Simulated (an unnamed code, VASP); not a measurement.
# Ag (Ag strained to the junction's net) in two plane-wave programs

Wanted: the spread between two codes on one cell, functional and k mesh. The structure shown is the end of the unnamed-code relaxation below.

Calculated with the unnamed code; plane waves, with VASP 6.6.1 beside it; PBE.

### Step 1. Set-up

It takes space group I4/mmm (No. 139, tetragonal). The conventional cell has a = 3.005 Å, b = 3.005 Å, c = 3.989 Å, α = 90.00°, β = 90.00°, γ = 90.00°. Ag has 12 Ag at 2.91 to 3.00 Å nearest.

### Step 2. The unnamed code: relaxation, PBE

The unnamed code runs on its default PAW (the set named soft_2) files.

This run makes the geometry at which the two programs are then compared.

input.yaml

```yaml
crystal:
  lattice:
    - [3.005, 0.0, 0.0]
    - [0.0, 3.005, 0.0]
    - [0.0, 0.0, 4.0802017715]
  atoms:
    - { symbol: Ag, position: [0.0, 0.0, 0.0] }
    - { symbol: Ag, position: [0.5, 0.5, 0.5] }
kpoints:
  mp_grid: { grid: [12, 12, 8] }
scf:
  occupations: { method: fermi_dirac, width: 0.1 }
  max_iter: 150
hamiltonian:
  xc: pbe
relax:
  f_tol: 0.01
  max_steps: 40
  cell: { fix: [a, b, angles] }
```

Run with:

```bash
$ dft run input.yaml --threads 4 --pin off --max-ram 12288MiB --backend cpu --events-out ev --progress --plain --runs-dir out
```

Numbers of over 12 decimals in the logs are rounded to 6 here.

Output:

```text
Engine: dft, aarch64-unknown-linux-gnu
Pseudopotentials: kind: paw
Pseudopotential: Ag, paw, valence charge 19, recommended cutoff 420 eV (normal), Ag.paw
Functional definition: PBE
  parameter kappa = 0.804
  parameter beta = 0.066725
  exchange = pbe_x(kappa = kappa, mu = beta*pi^2/3)
  correlation = pbe_c(beta = beta)
Crystal: 2 atoms, lattice volume = 36.844 Å³
Basis set: ecut = 420 eV, 709 PW (Γ), exchange–correlation on 48×48×60 points (8 copies of the dense FFT grid, shifted against one another)
Bands: 23, of which v1, the nominal top of the filled ones, is band 19 counted from 1 (18 counted from 0)
Symmetry: 32 space group operations
Space group: I4/mmm (ITA 139), of the structure as read, at distance tolerance 3.3e-5 Å
k-points: 140 of 1152
Non-local potential: Ag, projectors of the file, l = 0: 3, l = 1: 2, l = 2: 2, l = 3: 1
PAW form: soft (Blöchl's): semilocal exchange-correlation on the pseudo side does not see the compensation charge
PAW one-centre angular grid: Ag, 590 points (default); XC on 64 Gauss nodes
Initial density: superposition of atomic densities (neutral atoms: chi_scale 0, normalization atom), corrected by the library's trained network
Initial wavefunctions: pseudopotential atomic-orbital guess
Functional: x = pbe(κ = 0.804, μ = 0.219515), c = pbe(β = 0.066725)
SCF iter   1: F=—  HF=-15181.104373 eV  |F-HF|=—  |Δ(HF+E_count)|=         —  Δρ=9.03e-4  dr2=9.95e-5  ethr=1.77e-3  ⟨swp⟩=4.6  Hψ=11776  notcnv=0
preconditioner: auto → Kerker (q_TF=auto, 2.742 Å⁻¹)  [metal: Δε(μ)=0.100 eV  Ē_g=10.669 eV  σ=0.100 eV  W_gap=0.24  n_scr=14 (ndim 8)  ℏωp=28.7 eV  f_vac=0.000  D(μ)=0.51/eV (n_scr^D=2)]
SCF iter   2: F=—  HF=-15181.105069 eV  |F-HF|=—  |Δ(HF+E_count)|=   6.97e-4  Δρ=4.50e-4  dr2=1.46e-5  ethr=2.62e-7  ⟨swp⟩=2.6  Hψ=7423  notcnv=0
SCF iter   3: F=—  HF=-15181.105131 eV  |F-HF|=—  |Δ(HF+E_count)|=   6.18e-5  Δρ=1.32e-4  dr2=1.38e-6  ethr=3.83e-8  ⟨swp⟩=2.0  Hψ=4765  notcnv=0
iter 4 did not close the SCF: its close was put off for the readings that it lacked (scf_convergence_deferred on its scf_iter line)
SCF iter   4: F=-15181.105138 eV  HF=-15181.105138 eV  |F-HF|=5.58e-8  |Δ(HF+E_count)|=   6.71e-6  Δρ=1.61e-5  dr2=4.55e-8  ethr=3.64e-9  ⟨swp⟩=2.0  Hψ=4790  notcnv=0
iter 5 did not close the SCF: its close was put off for the readings that it lacked (scf_convergence_deferred on its scf_iter line)
SCF iter   5: F=-15181.105138 eV  HF=-15181.105138 eV  |F-HF|=1.89e-10  |Δ(HF+E_count)|=   6.28e-8  Δρ=3.05e-6  dr2=3.33e-9  ethr=1.20e-10  ⟨swp⟩=2.3  Hψ=5115  notcnv=0
SCF iter   6: F=-15181.105138 eV  HF=-15181.105138 eV  |F-HF|=3.27e-11  |Δ(HF+E_count)|=  8.80e-10  Δρ=6.17e-7  dr2=1.26e-10  ethr=8.77e-12  ⟨swp⟩=1.5  Hψ=8464  notcnv=0
SCF 1 converged in 6 iterations: F = -15181.105138 eV  dr2 = 1.26e-10
  greatest PAW one-centre occupation: 1.000 electrons in one spin orbital (limit 2), on the Ag atom at site 1 (counted from 0), in its partial waves of l = 0
relax step   1: F+E_penalty+E_count = -15181.10513807 eV  Δ(F+E_penalty+E_count) = +0.000e0 eV  max|allowed force component| = 3.155e-30 eV/Å  Δτ_max = 0.0000 Å  P = -2.662 GPa  Ω = 36.844 Å³  fix = [a, b, alpha, beta, gamma]  reactions: a -2.869, b -2.869 GPa  (6 SCF iters, dr2 threshold 1.00e-7 eV, accepted)
[...]
relax step   2: F+E_penalty+E_count = -15181.11148316 eV  Δ(F+E_penalty+E_count) = -6.345e-3 eV  max|allowed force component| = 3.846e-29 eV/Å  Δτ_max = 0.0000 Å  P = -0.797 GPa  Ω = 36.019 Å³  energy of the carried Pulay correction = +3.250e-4 eV  fix = [a, b, alpha, beta, gamma]  reactions: a -1.175, b -1.175 GPa  (5 SCF iters, dr2 threshold 2.00e-7 eV, accepted)
[...]
relax step   3: F+E_penalty+E_count = -15181.11113227 eV  Δ(F+E_penalty+E_count) = +3.509e-4 eV  max|allowed force component| = 7.494e-30 eV/Å  Δτ_max = 0.0000 Å  P = -0.792 GPa  Ω = 36.019 Å³  fix = [a, b, alpha, beta, gamma]  reactions: a -1.171, b -1.171 GPa  stress off target by 3.41e-2 GPa on what of the cell is left free  SCF on the basis re-selected at this cell (its energy is not comparable with the rows above)  (6 SCF iters)
basis re-selected at this cell: Δ(F+E_penalty+E_count) = +3.509e-4 eV, ΔP = +0.005 GPa vs the last step (what re-selecting the basis moved, of the pressure what is left beyond the Pulay correction that the steps carried, after the strain that the cell walked since its last selection, with what the two solves' SCF thresholds leave and, on support functions, any second-order correction that the steps lacked; it is no measure of the basis error at this ecutwfc). The dense FFT grid was sized anew with the basis: this SCF ran on 24×24×27 points, the steps before it on 24×24×30, so part of this shift can come from that change (see relax.cell in the input reference). [rest of the remark cut]
SCF converged after 6 iterations
Free energy (F): -15181.111132 eV
Harris-Foulkes:  -15181.111132 eV  (|F-HF|=0.00e0)
Internal energy: -15181.094983 eV  (E = F + TS)
E sigma→0 (E₀):  -15181.103057 eV
Entropy (-TS):   -0.016150 eV (-8.075 meV/atom)
Fermi energy:    16.199173 eV
--- Per-component energies (eV) ---
  E_band       = -508.267694
  E_kinetic    = 1053.735740
  E_local      = -4557.945139  (includes V_loc(G=0)·N_el)
  E_nonlocal   = 160.149620
  E_hartree    = 2064.059979
  E_xc         = -369.303219
  E_vxc        = -469.194908  (∫ρ·V_xc dr)
  E_paw        = -7804.083976  (= ΣΔE_a)
  E_vpaw       = -823.133653  (= ΣTr[D̂ρ^β])
  E_aug_tail   = 0.000632  (compensation charges beyond the density's cutoff)
  E_ewald      = -5727.708620
  E_smearing   = -0.016150  (= −TS)
  E_closure    = -0.000000  (closes the sum)
  Σ components = -15181.111132   (vs F -15181.111132, Δ=0.00e0)
--- Forces (eV/Å), atoms counted from 1 ---
  atom   1  Ag    -0.00000000     0.00000000    -0.00000000
  atom   2  Ag    -0.00000000     0.00000000    -0.00000000
  max |Σ_I F_I| component: 1.11e-28 eV/Å
--- Stress (GPa, compression-positive) ---
       -1.170974      -0.000000      -0.000000
       -0.000000      -1.170974       0.000000
       -0.000000       0.000000      -0.034135
  P = ⅓ Tr σ = -0.7920 GPa (-7.920 kbar)
--- Relaxed structure (2 steps of the walk, 2 accepted, 1 SCFs on fresh bases) ---
  F+E_penalty+E_count = -15181.11113227 eV   max|allowed force component| = 7.494e-30 eV/Å   (the final SCF, on the basis selected at the relaxed cell)
  cell:  # Å, volume = 36.0189 Å³
    - [3.005, 0, 0]
    - [0, 3.005, 0]
    - [0, 0, 3.988796]
  atoms:
    - { symbol: Ag, position: [0.0, 0.0, 0.0] }
    - { symbol: Ag, position: [0.500000, 0.500000, 0.5] }
```

It took 3.9 s on 4 threads of Arm Neoverse V1, shared host; peak memory 0.41 GiB.

In the SCF lines HF is the Harris–Foulkes energy and dr2 the Hartree energy of the density residual, in eV; the loop may stop once dr2 is under the threshold and the program's other checks hold. Hψ counts applications of the Hamiltonian.

### Step 3. VASP: single point, PBE

The same cell, functional, mesh and smearing now go to VASP, with its own data sets.

Lines of VASP's logs that name or quote its potential files are left out.

INCAR

```
SYSTEM = Ag
PREC     = Accurate       ! precision mode
ENCUT    = 520            ! plane-wave cutoff, eV
EDIFF    = 1E-6           ! SCF threshold, eV
ISMEAR   = -1             ! smearing method
SIGMA    = 0.1            ! smearing width, eV
LREAL    = .FALSE.        ! projectors in reciprocal space
LASPH    = .TRUE.         ! aspherical terms in the spheres
NELM     = 100            ! most SCF steps
ALGO     = Normal         ! electronic algorithm
ISIF     = 2              ! what is computed and relaxed
LWAVE    = .FALSE.        ! write WAVECAR
LCHARG   = .FALSE.        ! write CHGCAR
GGA      = PE             ! functional
NBANDS   = 18             ! bands
```

POSCAR

```
Ag
1.0
    3.0050000000      0.0000000000      0.0000000000
    0.0000000000      3.0050000000      0.0000000000
    0.0000000000      0.0000000000      3.9887964683
Ag
2
Direct
    0.0000000000      0.0000000000      0.0000000000
    0.5000000000      0.5000000000      0.5000000000
```

KPOINTS

```
regular mesh
0
G
  12 12 8
  0 0 0
```

Potentials, in the order of the species: Ag (PBE family, release 64).

Run with:

```bash
$ mpirun -np 1 vasp_std > vasp.out
```

Output:

```text
[banner, memory and clock lines left out]
POSCAR found type information on POSCAR Ag
 POSCAR found :  1 types and       2 ions
 LDA part: xc-table for (Slater+PW92), standard interpolation
 POSCAR, INCAR and KPOINTS ok, starting setup
 FFT: planning ... GRIDC
 FFT: planning ... GRID_SOFT
 FFT: planning ... GRID
 WAVECAR not read
 entering main loop
N       E                     dE             d eps       ncg     rms          rms(c)
DAV:   1     0.126301558649E+03    0.12630E+03   -0.11401E+04  5096   0.119E+03
DAV:   2    -0.378074091622E+01   -0.13008E+03   -0.12344E+03  5254   0.264E+02
DAV:   3    -0.590957352976E+01   -0.21288E+01   -0.21215E+01  5662   0.382E+01
DAV:   4    -0.591714693127E+01   -0.75734E-02   -0.75729E-02  5562   0.226E+00
DAV:   5    -0.591721861869E+01   -0.71687E-04   -0.71686E-04  5474   0.229E-01    0.641E+00
DAV:   6    -0.545646457741E+01    0.46075E+00   -0.11593E+00  5228   0.115E+01    0.425E+00
DAV:   7    -0.544427457555E+01    0.12190E-01   -0.13749E-02  5344   0.107E+00    0.245E+00
DAV:   8    -0.543947717816E+01    0.47974E-02   -0.11636E-03  5284   0.283E-01    0.111E-01
DAV:   9    -0.543949272166E+01   -0.15544E-04   -0.18479E-05  5664   0.312E-02    0.413E-02
DAV:  10    -0.543950487640E+01   -0.12155E-04   -0.84502E-06  5498   0.268E-02    0.407E-03
DAV:  11    -0.543950444922E+01    0.42718E-06   -0.84904E-08  2900   0.271E-03
   1 F= -.54395044E+01 E0= -.54313880E+01  d E =-.162329E-01
```

OUTCAR, selected parts (step 3):

```text
 ion  position               nearest neighbor table
   1  0.000  0.000  0.000-   2 2.91   2 2.91   2 2.91   2 2.91   2 2.91   2 2.91   2 2.91   2 2.91

   2  0.500  0.500  0.500-   1 2.91   1 2.91   1 2.91   1 2.91   1 2.91   1 2.91   1 2.91   1 2.91

   2 primitive cells build up your supercell.

   2 primitive cells build up your supercell.

----------------------------------------------------------------------------------------

  volume of cell :      18.0095

  direct lattice vectors                    reciprocal lattice vectors
    -1.502500000 -1.502500000 -1.994398234    -0.000000000 -0.332778702 -0.250702187
     1.502500000  1.502500000 -1.994398234     0.332778702 -0.000000000 -0.250702187
     1.502500000 -1.502500000  1.994398234     0.332778702 -0.332778702  0.000000000

 Following reciprocal coordinates:
            Coordinates               Weight
  0.000000  0.000000  0.000000      1.000000
  0.083333  0.000000  0.000000      4.000000
  0.166667  0.000000  0.000000      4.000000
  0.250000  0.000000  0.000000      4.000000
  0.333333  0.000000  0.000000      4.000000
  0.416667  0.000000  0.000000      4.000000
  0.500000  0.000000  0.000000      2.000000
  0.083333  0.083333  0.000000      4.000000
  0.166667  0.083333  0.000000      8.000000
  0.250000  0.083333  0.000000      8.000000
  0.333333  0.083333  0.000000      8.000000
  0.416667  0.083333  0.000000      8.000000
  0.500000  0.083333  0.000000      4.000000
  0.166667  0.166667  0.000000      4.000000
  0.250000  0.166667  0.000000      8.000000
[...]
13      17.2144      0.00000
     14      17.2144      0.00000
     15      17.4665      0.00000
     16      17.4665      0.00000
     17      21.7113      0.00000
     18      21.7113      0.00000

 k-point    14 :       0.1667    0.1667    0.0000
  band No.  band energies     occupation
      1       1.2977      2.00000
      2       2.0376      2.00000
      3       2.2040      2.00000
      4       2.6321      2.00000
      5       3.3930      2.00000
      6       3.6170      2.00000
      7       3.6175      2.00000
      8       3.7243      2.00000
      9       4.2419      2.00000
     10       4.2442      2.00000
     11       4.9618      2.00000
     12      12.1517      0.00000
     13      14.7714      0.00000
     14      14.8617      0.00000
     15      15.9501      0.00000
     16      23.9487      0.00000
     17      24.0421      0.00000
     18      24.5125      0.00000

 k-point    15 :       0.2500    0.1667    0.0000
  band No.  band energies     occupation
      1       1.7527      2.00000
      2       2.1983      2.00000
      3       2.4885      2.00000
      4       2.4969      2.00000
      5       3.2993      2.00000
      6       3.5168      2.00000
      7       3.6088      2.00000
      8       3.8827      2.00000
      9       4.0761      2.00000
     10       4.3371      2.00000
     11       4.9193      2.00000
     12      12.8388      0.00000
     13      13.1553      0.00000
     14      15.2744      0.00000
     15      16.3346      0.00000
     16      22.3320      0.00000
     17      22.6441      0.00000
     18      24.0255      0.00000

 k-point    16 :       0.3333    0.1667    0.0000
  band No.  band energies     occupation
      1       2.1420      2.00000
      2       2.3523      2.00000
      3       2.4065      2.00000
      4       2.7636      2.00000
      5       2.9257      2.00000
      6       3.4016      2.00000
      7       3.8479      2.00000
      8       3.9985      2.00000
      9       4.1507      2.00000
     10       4.7551      2.00000
     11       4.7871      2.00000
     12      10.7958      0.00000
     13      14.4112      0.00000
     14      15.7976      0.00000
     15      17.1963      0.00000
     16      20.5579      0.00000
     17      20.8823      0.00000
     18      22.5925      0.00000

 [... further k-points ...]

------------------------ aborting loop because EDIFF is reached ----------------------------------------

  FORCE on cell =-STRESS in cart. coord.  units (eV):
  Direction    XX          YY          ZZ          XY          YZ          ZX
  --------------------------------------------------------------------------------------
  augment   184.30134   184.30134   184.16595    -0.00000     0.00000    -0.00000
  -------------------------------------------------------------------------------------
  Total       -0.2865831     -0.2865831     -0.0335280      0.0000000      0.0000000     -0.0000000
  in kB      -12.7476565    -12.7476565     -1.4913768      0.0000000      0.0000000     -0.0000000
  external PRESSURE =      -8.9955632 kB  Pullay stress =       0.0000000 kB

 VOLUME and BASIS-vectors are now :
 -----------------------------------------------------------------------------
  energy-cutoff  :      520.00
  volume of cell :       36.02
      direct lattice vectors                 reciprocal lattice vectors
     3.005000000  0.000000000  0.000000000     0.332778702  0.000000000  0.000000000
     0.000000000  3.005000000  0.000000000     0.000000000  0.332778702  0.000000000
     0.000000000  0.000000000  3.988796468     0.000000000  0.000000000  0.250702187

 POSITION                                       TOTAL-FORCE (eV/Angst)
 -----------------------------------------------------------------------------------
      0.00000      0.00000      0.00000         0.000000     -0.000000     -0.000000
      1.50250      1.50250      1.99440        -0.000000      0.000000      0.000000
 -----------------------------------------------------------------------------------
    total drift:                                0.000000      0.000000     -0.000000

  FREE ENERGIE OF THE ION-ELECTRON SYSTEM (eV)
  ---------------------------------------------------
  free  energy   TOTEN  =        -5.4395044492 eV

  energy  without entropy=       -5.4232715175  energy(sigma->0) =       -5.43138798

[... 8 further parts left out ...]
```

The run ends at a pressure of -0.90 GPa.

### Step 4. Differences

Known differences besides the potentials themselves: the data sets hold 38 valence electrons in the unnamed code (on its default PAW (the set named soft_2) files) and 22 in VASP; the cutoff is 420 eV in the unnamed code and 520 eV in VASP; the unnamed code's pressure holds a Pulay correction, VASP's none. Total energies have different zeros and are not compared.

Both answers:

| quantity | unnamed code | VASP | difference |
| --- | --- | --- | --- |
| pressure (GPa) | -0.79 | -0.90 | +0.11 |

### Step 5. Results

```yaml
difference_in_pressure_single_point_pbe: 0.11 GPa
```

The difference in pressure is 0.11 GPa (single point, PBE), within the 1 GPa picked in this series as the mark of a large difference. The data sets hold unlike numbers of valence electrons (38 in the unnamed code and 22 in VASP), so part of the differences may come from the potentials. 1 further pair of this series is not shown here. Such differences can come from data sets, numerical settings and the points named under the comparisons, not from the functional's error against experiment.

[Lines on the potential files, build, host, timing and source positions are cut from VASP's logs without a mark.]

[Logs are printed without paths, hosts, clocks, repeated set-up lines and the standing remarks that a program may print on its own settings, such as how far it seeks lower states.]

[Hosts, paths, dates, database ids (printed as entryN), source tags and the programs' standing remarks are cut or masked in the printed files.]

[VASP runs that did not converge can be left out without a line of their own.]
